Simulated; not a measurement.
YBrO: settings compared

input.yaml:

```yaml
crystal:
  lattice:
    - [4.19485, -0.033313, -0.078986]
    - [-0.027871, 3.538755, 0.006744]
    - [-0.170935, 0.017445, 9.174763]
  atoms:
    - { symbol: "Y", position: [0.247646, 0.264301, 0.100991] }
    - { symbol: "Y", position: [0.765787, 0.751554, 0.890979] }
    - { symbol: O, position: [0.256444, 0.746901, 0.968224] }
    - { symbol: O, position: [0.752484, 0.23949, 0.035584] }
    - { symbol: Br, position: [0.260095, 0.761541, 0.325104] }
    - { symbol: Br, position: [0.755754, 0.219303, 0.672752] }
kpoints:
  mp_grid: { grid: [4, 5, 2], shift: [0.5, 0.0, 0.0] }
magnetization:
  spin_polarized: true
scf:
  occupations: { method: fermi_dirac, width: 0.0979 }
hamiltonian:
  pseudopotentials: { kind: paw }
  xc: r2scan
basis:
  ecutwfc: 500
total_charge: 1.0
output:
  forces: true
  stress: true
  eigenvalues: true
  write_density: true
  write_potential: true
  elf: true
  volumetric_format: npy
```

Launch command:

```bash
dft run input.yaml --threads 1 --pin off --max-ram 2560MiB --backend cpu --events-out ev --progress --plain --runs-dir out
```

Origin of the cell: a cell with some sites substituted, so it need not be a known compound.

Output of this run (shortened):

```
SCF iter   1: F=—  HF=-14473.941003 eV  Δρ=5.93e-2  dr2=1.12e2  dr2_τ=5.29e-1  dr2_m=0.00e0  M=0.000 μB ∫|m|=0.000 μB
SCF iter   2: F=—  HF=-14466.571447 eV  Δρ=3.16e-2  dr2=4.03e1  dr2_τ=5.17e-2  dr2_m=0.00e0  M=0.000 μB ∫|m|=0.000 μB
SCF iter   3: F=—  HF=-14462.230279 eV  Δρ=1.56e-2  dr2=1.28e1  dr2_τ=3.00e-2  dr2_m=0.00e0  M=0.000 μB ∫|m|=0.000 μB  defer=14
SCF iter   4: F=—  HF=-14460.778802 eV  Δρ=1.24e-2  dr2=7.93e0  dr2_τ=2.87e-2  dr2_m=0.00e0  M=0.000 μB ∫|m|=0.000 μB  defer=37
SCF iter   5: F=—  HF=-14459.476642 eV  Δρ=8.35e-3  dr2=2.00e0  dr2_τ=8.69e-3  dr2_m=0.00e0  M=0.000 μB ∫|m|=0.000 μB  defer=38
[… 17 lines left out …]
SCF iter  23: F=—  HF=-14459.318244 eV  Δρ=4.78e-6  dr2=2.01e-7  dr2_τ=1.15e-9  dr2_m=8.49e-9  M=0.226 μB ∫|m|=0.235 μB  defer=72
SCF iter  24: F=-14459.318244 eV  HF=-14459.318244 eV  Δρ=1.69e-6  dr2=1.32e-8  dr2_τ=3.12e-10  dr2_m=1.22e-9  M=0.226 μB ∫|m|=0.236 μB
SCF iter  25: F=-14459.318244 eV  HF=-14459.318244 eV  Δρ=1.72e-6  dr2=1.76e-8  dr2_τ=1.96e-10  dr2_m=8.11e-10  M=0.226 μB ∫|m|=0.236 μB
SCF iter  26: F=-14459.318244 eV  HF=-14459.318244 eV  Δρ=4.48e-7  dr2=9.16e-10  dr2_τ=1.52e-11  dr2_m=7.88e-11  M=0.226 μB ∫|m|=0.236 μB
SCF iter  27: F=-14459.318244 eV  HF=-14459.318244 eV  Δρ=1.94e-7  dr2=5.06e-10  dr2_τ=4.23e-12  dr2_m=8.23e-12  M=0.226 μB ∫|m|=0.236 μB
SCF 1 converged in 27 iterations: F = -14459.318244 eV  dr2 = 5.06e-10
SCF converged after 27 iterations
Magnetization: 0.2263 μB (23.6131 up, 23.3869 down)
Absolute magnetization: 0.2348 μB (∫|ρ↑−ρ↓|, with the PAW one-centre terms)
Spin contamination: 0.0047 ħ² per cell (⟨S²⟩ above its minimum at these occupations)
Per-site moments (μB) at R_I (Å): [(7.950e-5, 0.864024), (0.000271, 0.887829), (0.009137, 0.864024), (0.013606, 0.883312), (0.111505, 1.118034), (0.041243, 1.069451)]
Free energy (F): -14459.318244 eV
Harris-Foulkes:  -14459.318244 eV  (|F-HF|=3.67e-10)
Internal energy: -14459.182453 eV  (E = F + TS)
E sigma→0 (E₀):  -14459.250348 eV
Entropy (-TS):   -0.135791 eV (-22.632 meV/atom)
Fermi energy:    3.647860 eV
--- Per-component energies (eV) ---
  E_band       = -380.451234
  E_kinetic    = 1233.137605
  E_local      = -4874.646323  (includes V_loc(G=0)·N_el)
  E_nonlocal   = 333.048761
  E_hartree    = 1977.553824
  E_xc         = -981.783263
  E_vxc        = -881.424489  (∫ρ·V_xc dr)
  E_paw        = -10544.246654  (= ΣΔE_a)
  E_vpaw       = -195.088974  (= ΣTr[D̂ρ^β])
  E_aug_tail   = 0.002075  (compensation charges beyond the density's cutoff)
  E_vtau       = 49.412033  (kinetic-family band-sum trace: ∫τ·v_τ [+ j·A + Jᵃ·Aᵃ] dr)
  E_ewald      = -1601.560301
  E_core_change = -0.688176  (= ΣΔE_core)
  E_smearing   = -0.135791  (= −TS)
[… 5 lines left out …]
  atom   2  Y     -1.174086    -0.730718     0.788174
  atom   3  O      0.212675     0.578120    -0.738083
  atom   4  O     -0.079853     0.285933    -0.485398
  atom   5  Br     0.002647    -0.064177     2.215722
  atom   6  Br     0.004748     0.693593    -2.514767
  max |Σ_I F_I| component: 3.03e-5 eV/Å
--- Stress (GPa, compression-positive) ---
        9.136730       0.497708       2.312486
        0.497708      17.194416      -2.677953
        2.312485      -2.677953      17.472053
  P = ⅓ Tr σ = 14.6011 GPa (146.011 kbar)
```

The same input was run again with these changes:

1. `basis.xc_grid` default → 1
2. `scf.occupations.method` fermi_dirac → methfessel_paxton; `scf.occupations.width` 0.0979 → 0.15
3. `hamiltonian.hubbard` default → { sites: [{ species: "Y", l: d, u_eff: 3.0 }], double_counting: fll }
4. `scf.convergence.dr2_threshold` default → 1.0e-05

```tsv
run	end	SCF iterations	P (GPa)	max force component (eV/Å)	moment (μB)	ΔE(σ→0) (meV/atom)
base	converged	27	–	2.515	0.23	0
1	converged	27	–	2.498	0.23	-0.30
2	converged	23	–	2.588	0.48	-0.10
3	converged	26	–	2.901	0.32	–
4	converged	24	–	2.515	0.23	0.00
```

Energies are compared only where functional, datasets, charge and starting cell are the same.

Caveats of the base run: charged cell with a uniform background, whose pressure depends on convention; spin is on but no moment was typed; the k mesh is coarse if the cell is a metal.

Run 1: the forces don't sum to zero within the tolerance.
Run 2: one start, so the magnetic state may not be the lowest.
Run 3: one start, so the magnetic state may not be the lowest.
Run 4: the SCF threshold is loose for forces.

The base run took 94 s on 1 thread of Intel(R) Xeon(R) Platinum 8488C (Sapphire Rapids), with other jobs on the host, peak memory 0.72 GiB, from the program's own first density.
